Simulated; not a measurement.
A 5-atom cell of SrGeO3 built on the cubic perovskite structure (relaxed group Pm-3m) was put through the program (plane waves). It starts from a guessed cell.

The cell given to it:
```cif
data_structure
_symmetry_space_group_name_H-M 'P 1'
_symmetry_Int_Tables_number 1
_cell_length_a 3.4859
_cell_length_b 3.4859
_cell_length_c 3.4859
_cell_angle_alpha 90.000
_cell_angle_beta 90.000
_cell_angle_gamma 90.000
_cell_volume 42.36
loop_
_atom_site_label
_atom_site_type_symbol
_atom_site_fract_x
_atom_site_fract_y
_atom_site_fract_z
_atom_site_occupancy
Sr1 Sr 0.00000 0.00000 0.00000 1
Ge1 Ge 0.50000 0.50000 0.50000 1
O1 O 0.50000 0.00000 0.50000 1
O2 O 0.50000 0.50000 0.00000 1
O3 O 0.00000 0.50000 0.50000 1
```

Output, abridged:
```
Functional definition: PBE
Crystal: 5 atoms, lattice volume = 42.357 Å³
Basis set: ecut = 420 eV, 799 PW (Γ)
Bands: 26, of which v1, the nominal top of the filled ones, is band 21 counted from 1 (20 counted from 0)
Symmetry: 48 space group operations
Space group: Pm-3m (ITA 221)
k-points: 20 of 216
preconditioner: auto → Resta (q_TF=auto, 2.724 Å⁻¹)  ε∞=3.6  [σ=0.020 eV  ℏωp=37.0 eV]
SCF 1 converged in 7 iterations: F = -9541.467688 eV  dr2 = 5.84e-8
relax step 1: F+E_penalty+E_count = -9541.46768782 eV  P = +97.998 GPa  Ω = 42.357 Å³
SCF 2 converged in 7 iterations: F = -9543.996323 eV  dr2 = 3.00e-8
relax step 2: F+E_penalty+E_count = -9543.99632253 eV  P = +34.825 GPa  Ω = 48.859 Å³
SCF 3 converged in 6 iterations: F = -9544.562543 eV  dr2 = 2.97e-7
relax step 3: F+E_penalty+E_count = -9544.56254346 eV  P = +8.587 GPa  Ω = 53.363 Å³
SCF 4 converged in 6 iterations: F = -9544.601641 eV  dr2 = 5.79e-8
relax step 4: F+E_penalty+E_count = -9544.60164051 eV  P = -1.444 GPa  Ω = 55.649 Å³
SCF 5 converged in 4 iterations: F = -9544.604748 eV  dr2 = 1.02e-7
relax step 5: F+E_penalty+E_count = -9544.60474774 eV  P = -0.002 GPa  Ω = 55.292 Å³
SCF 6 converged in 8 iterations: F = -9544.863421 eV  dr2 = 1.34e-11
relax step 6: F+E_penalty+E_count = -9544.86342093 eV  P = +5.951 GPa  Ω = 55.292 Å³  (SCF on a basis re-selected at this cell)
SCF 7 converged in 6 iterations: F = -9544.890488 eV  dr2 = 1.94e-8
relax step 7: F+E_penalty+E_count = -9544.89048797 eV  P = +1.416 GPa  Ω = 56.814 Å³
SCF 8 converged in 5 iterations: F = -9544.889917 eV  dr2 = 7.34e-8
relax step 8: F+E_penalty+E_count = -9544.88991670 eV  P = -0.035 GPa  Ω = 57.318 Å³
SCF 9 converged in 7 iterations: F = -9544.900470 eV  dr2 = 9.21e-12
relax step 9: F+E_penalty+E_count = -9544.90047010 eV  P = +0.000 GPa  Ω = 57.318 Å³  (SCF on a basis re-selected at this cell)
SCF converged after 7 iterations
Free energy (F): -9544.900470 eV
Internal energy: -9544.899874 eV  (E = F + TS)
E sigma→0 (E₀):  -9544.900172 eV
Entropy (-TS):   -0.000596 eV (-0.119 meV/atom)
Fermi energy:    10.252401 eV
--- Per-component energies (eV) ---
  E_band       = -122.055482
  E_kinetic    = 888.391950
  E_local      = -3722.697448
  E_nonlocal   = 771.391644
  E_hartree    = 1463.067976
  E_xc         = -471.960996
  E_vxc        = -512.059543
  E_paw        = -5196.477040
  E_vpaw       = -473.226162
  E_ewald      = -3276.623957
  E_smearing   = -0.000596
--- Stress (GPa, compression-positive) ---
        0.000016       0.000000       0.000000
        0.000000       0.000016       0.000000
        0.000000       0.000000       0.000016
  P = ⅓ Tr σ = 0.0000 GPa (0.000 kbar)
--- Relaxed structure (7 steps of the walk, 7 accepted, 2 SCFs on fresh bases) ---
  F+E_penalty+E_count = -9544.90047010 eV
  cell:  # Å, volume = 57.3177 Å³
    - [3.855638, 0.000000, 0.000000]
    - [0.000000, 3.855638, 0.000000]
    - [0.000000, 0.000000, 3.855638]
  atoms:
    - { symbol: Sr, position: [0.000000, 0.000000, 0.000000] }
    - { symbol: Ge, position: [0.500000, 0.500000, 0.500000] }
    - { symbol: O, position: [0.500000, 0.000000, 0.500000] }
    - { symbol: O, position: [0.500000, 0.500000, 0.000000] }
    - { symbol: O, position: [0.000000, 0.500000, 0.500000] }
```

Task: Reconstruct the input.

Result:
```yaml
crystal:
  # lattice and atoms as above
kpoints:
  mp_grid: { grid: [6, 6, 6] }
hamiltonian:
  xc: pbe
scf:
  occupations: { method: fermi_dirac, width: 0.02 }
relax:
  f_tol: 0.005
  cell: {}
```
The relax steps with a changing cell volume need the relax block with cell. Not every key shows in the log; this is the file that was used.

Run as `dft run input.yaml --threads 2 --pin off --max-ram 29491MiB --backend cpu --events-out ev --progress --plain --runs-dir out`. It took 7.9 s on 2 threads of AMD EPYC 7R13 Processor (Zen 3), on a shared host, load about 1.3 per core; peak host memory 0.38 GiB.

The values are computed, spin-unpolarised, and not measurements.

Overlapping bands make a metal at that level, for which these meshes are coarse; small forces, stresses and energy differences are uncertain. A small overlap in a semilocal functional can be an artefact that a hybrid or GW lifts.
